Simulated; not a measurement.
# LiMnO2: a trial structure relaxed, part 3 of 3

Where does LiMnO2 go from the start given, CaCN2 type (R-3m, No. 166)?

DFT PBE, scalar-relativistic, plane waves, PAW. Earlier steps stand in the parts before.

## 4. Full relaxation

input.yaml reads:

```yaml
crystal:
  lattice:
    - [1.5395874437, 0.888881225, 5.5772055579]
    - [-1.5395874437, 0.888881225, 5.5772055579]
    - [0.0, -1.7777624501, 5.5772055579]
  atoms:
    - { symbol: Li, position: [0.5, 0.5, 0.5] }
    - { symbol: Mn, position: [0.0, 0.0, 0.0], spin: 3.7 }
    - { symbol: O, position: [0.3935763508, 0.3935763508, 0.3935763508] }
    - { symbol: O, position: [0.6064236492, 0.6064236492, 0.6064236492] }
basis:
  ecutwfc: 420
kpoints:
  mp_grid: { grid: [18, 18, 18] }
hamiltonian:
  xc: pbe
scf:
  occupations: { method: gaussian, width: 0.1 }
output:
  forces: true
  stress: true
  eigenvalues: true
  populations: true
magnetization:
  spin_polarized: true
relax:
  adjacent_minimum: "off"
  f_tol: 0.01
  max_steps: 80
  cell: { stress_tol: 0.05 }
```

Launch:

```sh
dft run input.yaml --threads 1 --pin off --max-ram 2560MiB --backend cpu --events-out ev --progress --plain --runs-dir out
```

The program printed:

```text
Warning: RAYON_NUM_THREADS=1 ignored (pool sized by the plan → 1); use --threads N
basis.fft_grid_basis auto: the FFT boxes are laid along the combinations [[1, 0, -1], [0, 1, -1], [0, 0, 1]] of the cell's own vectors, 3.079, 3.079 and 5.854 Å long. The dense box has 24×24×40 points. Along the cell's own vectors, as sized, it would have 40×40×40, 2.78 times as many. Of the 12 symmetry operations that the crystal satisfies within crystal.symmetry.tolerance (time reversal apart; of a slab, those that keep its plane) the dense box along the cell's own vectors carries 12, and the one as laid loses 8 of those. basis.fft_grid_basis: typed keeps the cell's own vectors: state it where this run's energies or levels are differenced outside the engine with another run's, or held beside a run that keeps those vectors.
Engine: dft, aarch64-unknown-linux-gnu
Pseudopotentials: kind: paw
Pseudopotential: Li, paw, valence charge 3, recommended cutoff 420 eV (normal), Li.paw
Pseudopotential: Mn, paw, valence charge 15, recommended cutoff 420 eV (normal), Mn.paw
Pseudopotential: O, paw, valence charge 6, recommended cutoff 420 eV (normal), O.paw
Functional definition: PBE
  parameter kappa = 0.804
  parameter beta = 0.06672455060314922
  exchange = pbe_x(kappa = kappa, mu = beta*pi^2/3)
  correlation = pbe_c(beta = beta)
Crystal: 4 atoms, lattice volume = 45.795 Å³
Basis set: ecut = 420 eV, 877 PW (Γ), FFT grids on a1−a3, a2−a3, a3, exchange–correlation on 48×48×80 points (8 copies of the dense FFT grid, shifted against one another)
Bands: 21, of which v1, the nominal top of the filled ones, is band 15 counted from 1 (14 counted from 0)
Symmetry: 12 space group operations
Space group: R-3m (ITA 166), of the structure as read, at distance tolerance 3.6e-5 Å
Magnetic group: BNS 166.97 (UNI 1327), of the structure as read, at distance tolerance 3.6e-5 Å
k-points: 580 of 5832
Non-local potential: Li, projectors of the file, l = 0: 3, l = 1: 2, l = 2: 1
Non-local potential: Mn, projectors of the file, l = 0: 3, l = 1: 2, l = 2: 3, l = 3: 1
Non-local potential: O, projectors of the file, l = 0: 2, l = 1: 2, l = 2: 1
PAW form: soft (Blöchl's): semilocal exchange-correlation on the pseudo side does not see the compensation charge
PAW one-centre angular grid: Li, 110 points (default); XC on 64 Gauss nodes
PAW one-centre angular grid: Mn, 590 points (default); XC on 64 Gauss nodes
PAW one-centre angular grid: O, 110 points (default); XC on 64 Gauss nodes
Initial density: superposition of atomic densities (chi_scale 0.1, normalization cell, long waves kept (reshape's long-wave potential 0.05 eV rms))
Starting moments: Σ|m| = 3.7 μB on 1 of 4 sites
Initial wavefunctions: pseudopotential atomic-orbital guess
Functional: x = pbe(κ = 0.804, μ = 0.2195149727645171), c = pbe(β = 0.06672455060314922)
SCF iter   1: F=—  HF=-5240.557288 eV  |F-HF|=—  |Δ(HF+E_count)|=         —  Δρ=1.04e-1 (↑1.04e-1 ↓4.24e-2)  dr2=7.87e0  dr2_m=5.92e-1  M=3.925 μB ∫|m|=3.968 μB  β_m=0.30  ethr=3.10e-3  ⟨swp⟩=4.2  Hψ=92087  notcnv=0
Mixer restart at iter 1: flushing history
preconditioner: auto → Kerker (q_TF=auto, 2.543 Å⁻¹)  [metal: Δε(μ)=0.002 eV  Ē_g=10.697 eV  σ=0.100 eV  W_gap=0.01  n_scr=16 (ndim 8)  ℏωp=24.5 eV  f_vac=0.000  D(μ)=2.69/eV (n_scr^D=28)]
spin=Collinear: Kerker preconditioning applied to the charge; magnetization (m = ρ↑ − ρ↓) channel mixes plain (no charge-response kernel on spin).
SCF iter   2: F=—  HF=-5240.114424 eV  |F-HF|=—  |Δ(HF+E_count)|=   4.43e-1  Δρ=4.96e-2 (↑4.96e-2 ↓1.78e-2)  dr2=1.87e0  dr2_m=2.34e-1  M=3.999 μB ∫|m|=4.026 μB  β_m=0.40  ethr=3.10e-3  ⟨swp⟩=2.9  Hψ=59115  notcnv=0  defer=1048
SCF iter   3: F=—  HF=-5239.956373 eV  |F-HF|=—  |Δ(HF+E_count)|=   1.58e-1  Δρ=1.73e-2 (↑1.73e-2 ↓1.17e-2)  dr2=5.25e-1  dr2_m=2.92e-2  M=4.000 μB ∫|m|=4.031 μB  β_m=0.58  ethr=3.10e-3  ⟨swp⟩=2.9  Hψ=46039  notcnv=0  defer=1043
SCF iter   4: F=—  HF=-5239.877865 eV  |F-HF|=—  |Δ(HF+E_count)|=   7.85e-2  Δρ=6.61e-3 (↑6.61e-3 ↓5.37e-3)  dr2=1.17e-1  dr2_m=7.66e-4  M=4.000 μB ∫|m|=4.038 μB  β_m=0.79  ethr=1.75e-3  ⟨swp⟩=2.5  Hψ=39277  notcnv=0  defer=1036
SCF iter   5: F=—  HF=-5239.885933 eV  |F-HF|=—  |Δ(HF+E_count)|=         —  Δρ=3.06e-3 (↑3.06e-3 ↓2.31e-3)  dr2=1.95e-2  dr2_m=2.13e-4  M=4.000 μB ∫|m|=4.042 μB  β_m=0.79  ethr=3.91e-4  ⟨swp⟩=2.8  Hψ=43761  notcnv=0  defer=1034
Mixer restart at iter 5: flushing history
SCF iter   6: F=—  HF=-5239.887944 eV  |F-HF|=—  |Δ(HF+E_count)|=   2.01e-3  Δρ=2.27e-3 (↑2.27e-3 ↓1.21e-3)  dr2=1.21e-2  dr2_m=3.01e-4  M=4.000 μB ∫|m|=4.045 μB  β_m=0.84  ethr=6.52e-5  ⟨swp⟩=2.8  Hψ=44137  notcnv=0  defer=1034
SCF iter   7: F=—  HF=-5239.888017 eV  |F-HF|=—  |Δ(HF+E_count)|=   7.30e-5  Δρ=1.25e-3 (↑1.25e-3 ↓1.04e-3)  dr2=6.41e-3  dr2_m=2.60e-5  M=4.000 μB ∫|m|=4.044 μB  β_m=0.89  ethr=4.03e-5  ⟨swp⟩=2.0  Hψ=31662  notcnv=0  defer=1033
SCF iter   8: F=—  HF=-5239.888256 eV  |F-HF|=—  |Δ(HF+E_count)|=   2.39e-4  Δρ=8.44e-4 (↑7.30e-4 ↓8.44e-4)  dr2=1.69e-3  dr2_m=2.12e-6  M=4.000 μB ∫|m|=4.045 μB  β_m=0.82  ethr=2.14e-5  ⟨swp⟩=2.0  Hψ=39243  notcnv=0  defer=1032
SCF iter   9: F=—  HF=-5239.888027 eV  |F-HF|=—  |Δ(HF+E_count)|=   2.28e-4  Δρ=4.38e-4 (↑4.38e-4 ↓2.70e-4)  dr2=2.23e-4  dr2_m=5.34e-6  M=4.000 μB ∫|m|=4.045 μB  β_m=0.86  ethr=5.63e-6  ⟨swp⟩=2.0  Hψ=33789  notcnv=0  defer=1032
SCF iter  10: F=—  HF=-5239.888059 eV  |F-HF|=—  |Δ(HF+E_count)|=   3.15e-5  Δρ=2.50e-4 (↑2.50e-4 ↓1.40e-4)  dr2=5.15e-5  dr2_m=1.51e-6  M=4.000 μB ∫|m|=4.045 μB  β_m=0.93  ethr=7.43e-7  ⟨swp⟩=2.1  Hψ=35140  notcnv=0  defer=1020
SCF iter  11: F=—  HF=-5239.888000 eV  |F-HF|=—  |Δ(HF+E_count)|=   5.88e-5  Δρ=4.40e-5 (↑4.40e-5 ↓3.04e-5)  dr2=2.69e-6  dr2_m=5.75e-8  M=4.000 μB ∫|m|=4.045 μB  β_m=0.97  ethr=1.72e-7  ⟨swp⟩=2.0  Hψ=40748  notcnv=0  defer=1020
SCF iter  12: F=—  HF=-5239.888002 eV  |F-HF|=—  |Δ(HF+E_count)|=   1.93e-6  Δρ=1.07e-5 (↑1.07e-5 ↓9.01e-6)  dr2=2.01e-7  dr2_m=1.24e-9  M=4.000 μB ∫|m|=4.045 μB  β_m=0.98  ethr=8.96e-9  ⟨swp⟩=2.1  Hψ=36801  notcnv=0  defer=1020
SCF iter  13: F=-5239.888002 eV  HF=-5239.888002 eV  |F-HF|=3.93e-8  |Δ(HF+E_count)|=   6.71e-8  Δρ=5.13e-6 (↑4.37e-6 ↓5.13e-6)  dr2=4.45e-8  dr2_m=6.00e-10  M=4.000 μB ∫|m|=4.045 μB  ethr=3.33e-10  ⟨swp⟩=4.7  Hψ=98137  notcnv=0
SCF 1 converged in 13 iterations: F = -5239.888002 eV  dr2 = 4.45e-8
relax step   1: F+E_penalty+E_count = -5239.88800190 eV  Δ(F+E_penalty+E_count) = +0.000e0 eV  max|allowed force component| = 1.596e-3 eV/Å  Δτ_max = 0.0000 Å  P = +0.013 GPa  Ω = 45.795 Å³  (13 SCF iters, dr2 threshold 1.00e-7 eV, accepted)
Initial density: handed on by an earlier stage of this run
Starting moments: Σ|m| = 3.7 μB on 1 of 4 sites; this step starts from the density that it was given
Initial wavefunctions: pseudopotential atomic-orbital guess (no wavefunctions were taken with the density)
iter 1 solved again at ethr=8.07e-8 eV; its pass at ethr=3.10e-3 eV (dr2=2.42e-5 eV) is discarded
SCF iter   1: F=—  HF=-5239.888003 eV  |F-HF|=—  |Δ(HF+E_count)|=         —  Δρ=1.95e-6 (↑1.87e-6 ↓1.95e-6)  dr2=6.57e-9  dr2_m=1.93e-10  M=4.000 μB ∫|m|=4.045 μB  β_m=0.65  ethr=8.07e-8  ⟨swp⟩=3.0  Hψ=161006  notcnv=0
eigensolver tolerance schedule: the retry pair's looser diagonalisation over-reported the residual by 3686.77 of it (diagonalisation noise at 0.11 of the residual, at the tolerance the schedule requests for it); recorded, not acted on — ethr = c·dr2/N_el stays at c = 1.0e-1
preconditioner: auto → none  [metal: Δε(μ)=0.002 eV  Ē_g=11.047 eV  σ=0.100 eV  W_gap=0.01  n_scr=4 (ndim 8)  ℏωp=24.5 eV  f_vac=0.168  D(μ)=2.25/eV (n_scr^D=22)]
SCF iter   2: F=—  HF=-5239.888002 eV  |F-HF|=—  |Δ(HF+E_count)|=   1.42e-6  Δρ=2.59e-6 (↑2.59e-6 ↓4.87e-7)  dr2=2.89e-9  dr2_m=6.97e-10  M=4.000 μB ∫|m|=4.045 μB  β_m=0.36  ethr=2.19e-11  ⟨swp⟩=2.1  Hψ=42037  notcnv=0
SCF iter   3: F=—  HF=-5239.888002 eV  |F-HF|=—  |Δ(HF+E_count)|=   1.81e-9  Δρ=8.65e-7 (↑5.71e-7 ↓8.65e-7)  dr2=2.15e-10  dr2_m=1.69e-10  M=4.000 μB ∫|m|=4.045 μB  β_m=0.64  ethr=9.64e-12  ⟨swp⟩=2.0  Hψ=40195  notcnv=0
SCF iter   4: F=—  HF=-5239.888002 eV  |F-HF|=—  |Δ(HF+E_count)|=   1.30e-9  Δρ=5.20e-7 (↑5.20e-7 ↓2.43e-7)  dr2=2.47e-10  dr2_m=1.60e-11  M=4.000 μB ∫|m|=4.045 μB  β_m=0.52  ethr=1.00e-12  ⟨swp⟩=2.0  Hψ=38572  notcnv=0
SCF iter   5: F=—  HF=-5239.888002 eV  |F-HF|=—  |Δ(HF+E_count)|=  3.82e-11  Δρ=1.17e-7 (↑1.11e-7 ↓1.17e-7)  dr2=5.08e-12  dr2_m=3.84e-12  M=4.000 μB ∫|m|=4.045 μB  β_m=0.66  ethr=1.00e-12  ⟨swp⟩=2.0  Hψ=31709  notcnv=0
SCF iter   6: F=-5239.888002 eV  HF=-5239.888002 eV  |F-HF|=1.82e-12  |Δ(HF+E_count)|=  1.73e-11  Δρ=4.01e-8 (↑3.05e-8 ↓4.01e-8)  dr2=1.58e-12  dr2_m=1.58e-13  M=4.000 μB ∫|m|=4.045 μB  ethr=1.00e-12  ⟨swp⟩=2.1  Hψ=70789  notcnv=0
SCF 2 converged in 6 iterations: F = -5239.888002 eV  dr2 = 1.58e-12
relax step   2: F+E_penalty+E_count = -5239.88800193 eV  Δ(F+E_penalty+E_count) = -3.358e-8 eV  max|allowed force component| = 1.557e-3 eV/Å  Δτ_max = 0.0000 Å  P = +0.014 GPa  Ω = 45.795 Å³  stress off target by 2.72e-2 GPa  SCF on the basis re-selected at this cell (its energy is not comparable with the rows above)  (6 SCF iters)
basis re-selected at this cell: Δ(F+E_penalty+E_count) = -3.358e-8 eV, ΔP = +0.001 GPa vs the last step (what re-selecting the basis moved, of the pressure what is left beyond the Pulay correction that the steps carried, after the strain that the cell walked since its last selection, with what the two solves' SCF thresholds leave and, on support functions, any second-order correction that the steps lacked; it is no measure of the basis error at this ecutwfc). This SCF's stress stands 2.72e-2 GPa from its target on what of the cell is left free (relax.cell.stress_tol is 5.00e-2 GPa) and its largest allowed force component is 1.56e-3 eV/Å (relax.f_tol is 1.00e-2 eV/Å): within both
SCF converged after 6 iterations
Magnetization: 4.0000 μB (17.0000 up, 13.0000 down)
Absolute magnetization: 4.0475 μB (∫|ρ↑−ρ↓|, with the PAW one-centre terms)
Spin contamination: 0.0534 ħ² per cell (⟨S²⟩ above its minimum at these occupations)
Per-site moments (μB) at R_I (Å): [(0.008891088556256869, 0.7345138776651715), (3.3699862724922434, 0.8429979112738764), (0.0409834977872155, 0.7345138776651726), (0.04098349778721557, 0.7345138776651715)]
Free energy (F): -5239.888002 eV
Harris-Foulkes:  -5239.888002 eV  (|F-HF|=1.82e-12)
Internal energy: -5239.876736 eV  (E = F + TS)
E sigma→0 (E₀):  -5239.882369 eV
Entropy (-TS):   -0.011266 eV (-2.816 meV/atom)
Fermi energy:    8.073287 eV
--- Per-component energies (eV) ---
  E_band       = -445.273296
  E_kinetic    = 669.896263
  E_local      = -4091.327227  (includes V_loc(G=0)·N_el)
  E_nonlocal   = 309.169273
  E_hartree    = 1697.553558
  E_xc         = -270.534216
  E_vxc        = -345.646991  (∫ρ·V_xc dr)
  E_paw        = -1637.904242  (= ΣΔE_a)
  E_vpaw       = -382.476585  (= ΣTr[D̂ρ^β])
  E_aug_tail   = 0.004856  (compensation charges beyond the density's cutoff)
  E_ewald      = -1916.735000
  E_smearing   = -0.011266  (= −TS)
  E_closure    = 0.000000  (closes the sum)
  Σ components = -5239.888002   (vs F -5239.888002, Δ=0.00e0)
--- Forces (eV/Å), atoms counted from 1 ---
  atom   1  Li     0.00000000    -0.00000000     0.00000000
  atom   2  Mn    -0.00000000    -0.00000000     0.00000000
  atom   3  O      0.00000000     0.00000000    -0.00155655
  atom   4  O      0.00000000    -0.00000000     0.00155655
  max |Σ_I F_I| component: 2.37e-30 eV/Å
--- Stress (GPa, compression-positive) ---
        0.007069      -0.000000       0.000000
       -0.000000       0.007069      -0.000000
        0.000000      -0.000000       0.027217
  P = ⅓ Tr σ = 0.0138 GPa (0.138 kbar)
--- Band table (eV; the first three rows and the last of 1160) ---
  k-point 0 ↑: bands = ["-74.1605", "-42.9104", "-42.8225", "-42.8225", "-37.9650", "-11.6849", "-10.4507", "1.1923", "2.0452", "2.0452", "4.3298", "4.9702", "4.9702", "5.2258", "5.2258", "6.1101", "8.7902", "8.7902", "9.0918", "14.1553", "15.8159"]
  k-point 1 ↑: bands = ["-74.1603", "-42.9101", "-42.8245", "-42.8230", "-37.9647", "-11.6588", "-10.4516", "1.2313", "2.0003", "2.0670", "4.3833", "4.7326", "4.7818", "5.2874", "5.3986", "6.1359", "8.6927", "8.7698", "9.2195", "14.2793", "15.8409"]
  k-point 2 ↑: bands = ["-74.1597", "-42.9092", "-42.8302", "-42.8243", "-37.9637", "-11.5826", "-10.4542", "1.3455", "1.8913", "2.1297", "4.1756", "4.5127", "4.5975", "5.3319", "5.6189", "6.1690", "8.4377", "8.7156", "9.5444", "14.6093", "15.9195"]
  k-point 579 ↓: bands = ["-69.9694", "-38.7869", "-38.7341", "-38.7341", "-37.9369", "-11.5835", "-10.2767", "1.8875", "3.0775", "3.0775", "4.3564", "5.3101", "5.3101", "8.8506", "8.8506", "9.5067", "10.6131", "11.0338", "11.0338", "13.1693", "17.3624"]
--- Relaxed structure (1 steps of the walk, 1 accepted, 1 SCFs on fresh bases) ---
  F+E_penalty+E_count = -5239.88800193 eV   max|allowed force component| = 1.557e-3 eV/Å   (the final SCF, on the basis selected at the relaxed cell)
  cell:  # Å, volume = 45.7948 Å³
    - [1.5395874436758987, 0.8888812250305813, 5.577205557902657]
    - [-1.5395874436758987, 0.8888812250305813, 5.577205557902657]
    - [0.0, -1.7777624501111629, 5.577205557894688]
  atoms:
    - { symbol: Li, position: [0.5, 0.5, 0.5000000000000001] }
    - { symbol: Mn, position: [0.0, 0.0, 0.0] }
    - { symbol: O, position: [0.3935763508, 0.3935763508, 0.3935763508] }
    - { symbol: O, position: [0.6064236491999999, 0.6064236491999999, 0.6064236492] }
--- Löwdin populations: 4 sites ---
  site symbol       q [e]    m [muB]
     0     Li      2.2792     0.0401
     1     Mn     13.6290     3.7558
     2      O      6.9542     0.0836
     3      O      6.9542     0.0836
  spilling = 0.006112 (of n_electrons = 30.000000)
```

Wall time 2.2 min (1 thread of Arm Neoverse V2, shared host); peak memory 1 GiB.

The steps of the relaxation:

| step | E - E(step 1) (eV/cell) | largest force component (eV/Å) | pressure (GPa) | volume (Å³) |
| --- | --- | --- | --- | --- |
| 1 | 0.0000 | 0.0016 | 0.01 | 45.79 |
| 2 | 0.0000 | 0.0016 | 0.01 | 45.79 |

Step 1 is the start. Step 2 repeats the geometry before it on a plane-wave basis chosen anew for that cell, so its energy need not be comparable with the rows above.

Lengths and angles in the start's conventional setting:

|  | before | after | change |
| --- | --- | --- | --- |
| a (Å) | 3.079 | 3.079 | 0.0 % |
| b (Å) | 3.079 | 3.079 | 0.0 % |
| c (Å) | 16.732 | 16.732 | 0.0 % |
| volume (Å³/atom) | 11.45 | 11.45 | 0.0 % |
| shortest distance (Å) | 1.781 | 1.781 | 0.0 % |
| space group (0.01 Å) | R-3m | R-3m | same |

The run keeps the 12 symmetry operations of the start, so it could not have lowered the symmetry.

Per atom:

| atom | moment in the atom's sphere (μB) | Löwdin electrons |
| --- | --- | --- |
| Li1 | 0.01 | 2.28 |
| Mn2 | 3.37 | 13.63 |
| O3 | 0.04 | 6.95 |
| O4 | 0.04 | 6.95 |

The Löwdin counts miss 0.18 of the 30 electrons, which the atomic orbitals do not span, so they are no charges.

## 5. Results

What follows sums up all 3 parts. Changes of volume or cell count from the first structure of part 1.

Formation energies count from the elements, computed with the same settings in runs not shown here.

| quantity | value |
| --- | --- |
| cell (conventional) | a = 3.079 Å, b = 3.079 Å, c = 16.732 Å, α = 90.00°, β = 90.00°, γ = 120.00° |
| space group | R-3m (No. 166) |
| volume | 11.45 Å³/atom |
| gap on the mesh | none (metal) |
| formation energy from the elements | -1.600 eV/atom |
| largest moment | 3.37 μB |

What this shows: The space group stayed R-3m, and from the first guess the volume went from 9.93 to 11.45 Å³/atom. With -1.60 eV/atom it lies under the elements, which doesn't yet make it stable against other compounds of them. With one magnetic atom in the cell only ferromagnetic order fits, and no U was applied, so an antiferromagnetic state was not tested. Without a U such compounds often come out metallic though many are antiferromagnetic insulators. Where forces pass 15 eV/Å atoms stand far too close, the PAW spheres overlap strongly and those numbers are rough.
